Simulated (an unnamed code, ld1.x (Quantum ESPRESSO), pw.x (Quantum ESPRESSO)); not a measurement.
What a changed setting does to a pw.x run (fcc Ra)

Potential: PAW, ld1.x (Quantum ESPRESSO) 7.5, PBEsol; core [Xe] 4f14 5d10, reference 6s2 6p6 6d0 7s1.5 7p0; waves: 6s (bound): rcut 2.35, rcutus 2.75 bohr; 7s (bound): rcut 2.35, rcutus 2.75 bohr; 6p (bound): rcut 2.70, rcutus 2.90 bohr; 7p (bound, empty): rcut 2.70, rcutus 2.90 bohr; 6d (bound, empty): rcut 3.55, rcutus 4.50 bohr; 6d channel at 2.45 Ry: rcut 3.55, rcutus 4.50 bohr; local part: all-electron potential smoothed inside 2.15 bohr (lloc = -1); core correction: Bessel-smoothed model core, default radius (core density twice the valence density); augmentation: GAUSS, radius 2.55 bohr.

The reference run (k-mesh 9³, cutoffs 40/320 Ry, Fermi–Dirac 0.01 Ry, mixing_beta 0.4, conv_thr 1e-9, no spin) gives -0.36 GPa at 68.232 Å³/atom, where all-electron LAPW gives -0.33 GPa. This run, with its own iteration cap, changes k-mesh points per axis to 1, a wrong or extreme entry chosen on purpose.

```
&control
  calculation='scf', prefix='x', pseudo_dir='./', outdir='./tmp', tstress=.true., disk_io='none'
/
&system
  ibrav=0, nat=1, ntyp=1, ecutwfc=40, ecutrho=320, nbnd=12,
  occupations='smearing', smearing='fd', degauss=0.01
/
&electrons
  conv_thr=1e-09, mixing_beta=0.4, electron_maxstep=70
/
ATOMIC_SPECIES
Ra 1.0 Ra.UPF
CELL_PARAMETERS angstrom
  0.00000000 3.24329188 3.24329188
  3.24329188 0.00000000 3.24329188
  3.24329188 3.24329188 0.00000000
ATOMIC_POSITIONS crystal
Ra 0.0000 0.0000 0.0000
K_POINTS automatic
1 1 1 0 0 0
```

```bash
pw.x < Ra.scf.in > Ra.scf.out
```

**Question.** How does the run end?

**Answer.** It converges in 40 iterations; the free energy moves by -3.01 eV/atom and the pressure by +5.60 GPa. The result is not a property of the crystal.

```
Message from routine setup:
     using ibrav=0 with symmetry is DISCOURAGED, use correct ibrav instead
     lattice parameter (alat)  =       8.6676  a.u.
     unit-cell volume          =     460.4524 (a.u.)^3
     number of electrons       =        10.00
     number of Kohn-Sham states=           12
     kinetic-energy cutoff     =      40.0000  Ry
     charge density cutoff     =     320.0000  Ry
     scf convergence threshold =      1.0E-09
     Exchange-correlation= SLA  PW   PSX  PSC
     number of k points=     1  Fermi-Dirac smearing, width (Ry)=  0.0100
     iteration #  1     ecut=    40.00 Ry     beta= 0.40
     total energy              =    -898.58169969 Ry
     estimated scf accuracy    <       0.06465844 Ry
     iteration #  2     ecut=    40.00 Ry     beta= 0.40
     total energy              =    -898.57224371 Ry
     estimated scf accuracy    <       0.01557956 Ry
     iteration #  3     ecut=    40.00 Ry     beta= 0.40
     total energy              =    -898.57931964 Ry
     estimated scf accuracy    <       0.00411780 Ry
     [... 34 iterations left out ...]
     iteration # 38     ecut=    40.00 Ry     beta= 0.40
     total energy              =    -898.57972115 Ry
     estimated scf accuracy    <          2.4E-09 Ry
     iteration # 39     ecut=    40.00 Ry     beta= 0.40
     total energy              =    -898.57972115 Ry
     estimated scf accuracy    <          2.6E-09 Ry
     iteration # 40     ecut=    40.00 Ry     beta= 0.40
     the Fermi energy is     5.2859 ev
!    total energy              =    -898.57972115 Ry
     estimated scf accuracy    <          4.7E-10 Ry
     smearing contrib. (-TS)   =      -0.00000000 Ry
     convergence has been achieved in  40 iterations
          total   stress  (Ry/bohr**3)                   (kbar)     P=       52.45
     Message from routine punch:
     Nothing written, as per user request (disk_io='none')
```

The run took about 32 s on one core of a shared host (Neoverse-V1, 64 threads, 503 GiB, load 41).
